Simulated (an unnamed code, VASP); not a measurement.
## AlH3: VASP beside the unnamed code

Contents of INCAR:

```
SYSTEM = AlH3
PREC     = Accurate       ! precision mode
ENCUT    = 600            ! plane-wave cutoff, eV
EDIFF    = 1E-6           ! SCF threshold, eV
ISMEAR   = 0              ! smearing method
SIGMA    = 0.01           ! smearing width, eV
LREAL    = .False.        ! projectors in reciprocal space
LASPH    = .True.         ! aspherical terms in the spheres
NELM     = 100            ! most SCF steps
ALGO     = Normal         ! electronic algorithm
ISIF     = 3              ! what is computed and relaxed
LWAVE    = .False.        ! write WAVECAR
LCHARG   = .False.        ! write CHGCAR
GGA      = PE             ! functional
IBRION   = 2              ! ionic algorithm
NSW      = 80             ! ionic steps
EDIFFG   = -0.001         ! ionic threshold
```

Contents of KPOINTS:

```
regular mesh
0
Gamma
  6 6 8
  0 0 0
```

Contents of POSCAR:

```
AlH3
1.0
    6.5808012479      0.0000000000      0.0000000000
   -3.2904006239      5.6991410580      0.0000000000
    0.0000000000      0.0000000000      3.4297633816
Al H
3 9
Direct
    0.5000000000      0.0000000000      0.0000000000
    0.5000000000      0.5000000000      0.0000000000
    0.0000000000      0.5000000000      0.0000000000
    0.5000000000      0.0000000000      0.5000000000
    0.5870916709      0.7935458355      0.0000000000
    0.4129083291      0.2064541645      0.0000000000
    0.2064541645      0.7935458355      0.0000000000
    0.7935458355      0.2064541645      0.0000000000
    0.5000000000      0.5000000000      0.5000000000
    0.2064541645      0.4129083291      0.0000000000
    0.7935458355      0.5870916709      0.0000000000
    0.0000000000      0.5000000000      0.5000000000
```

Input for the unnamed code:

```yaml
crystal:
  lattice:
    - [6.5808012479, 0.0, 0.0]
    - [-3.2904006239, 5.699141058, 0.0]
    - [0.0, 0.0, 3.4297633816]
  atoms:
    - { symbol: Al, position: [0.5, 0.0, 0.0] }
    - { symbol: Al, position: [0.5, 0.5, 0.0] }
    - { symbol: Al, position: [0.0, 0.5, 0.0] }
    - { symbol: H, position: [0.5, 0.0, 0.5] }
    - { symbol: H, position: [0.5870916709, 0.7935458355, 0.0] }
    - { symbol: H, position: [0.4129083291, 0.2064541645, 0.0] }
    - { symbol: H, position: [0.2064541645, 0.7935458355, 0.0] }
    - { symbol: H, position: [0.7935458355, 0.2064541645, 0.0] }
    - { symbol: H, position: [0.5, 0.5, 0.5] }
    - { symbol: H, position: [0.2064541645, 0.4129083291, 0.0] }
    - { symbol: H, position: [0.7935458355, 0.5870916709, 0.0] }
    - { symbol: H, position: [0.0, 0.5, 0.5] }
basis:
  ecutwfc: 420
kpoints:
  mp_grid: { grid: [6, 6, 8] }
hamiltonian:
  xc: pbe
scf:
  occupations: { method: fixed }
output:
  forces: true
  stress: true
  eigenvalues: true
  write_density: true
  write_potential: true
  elf: true
  volumetric_format: npy
relax:
  adjacent_minimum: "off"
  f_tol: 0.001
  max_steps: 60
  cell: { stress_tol: 0.01 }
```

Alike in both runs: task relaxation of cell and atoms; functional PBE; k mesh 6 × 6 × 8; no spin polarisation.

|  | VASP | unnamed code |
| --- | --- | --- |
| version | VASP 6.6.1 | unnamed code |
| potentials or method | VASP PAW PBE potentials, release 64 (Al, H) | scalar-relativistic, plane waves, PAW |
| plane-wave cutoff (eV) | 600 | 420 |
| occupations | gaussian, width 0.01 eV | fixed |
| valence electrons in the cell | 18 | 18 |

```csv
,VASP,unnamed code,unnamed code less VASP
"gap on the k mesh at the Fermi level, each at its own relaxed structure (eV)",2.21,2.22,+0.007
relaxed volume (Å³/atom),10.71,10.72,+0.017
relaxed cell length with the largest relative difference (Å),6.579,6.582,+0.0037
```

The unnamed code warned: «xc_potential_rough_in_thin_density».

A k mesh can miss the band edges.

How long it took:

- unnamed code: 14 s of wall time on 1 thread of an Arm Neoverse V2, started by `dft run input.yaml --threads 1 --pin off --max-ram 2048MiB --backend cpu --events-out ev --progress --plain --runs-dir out`.

Each run was timed once on a shared host, so it is rough. The unnamed code's time covers its whole relaxation, of 3 steps. The unnamed code was a development build.
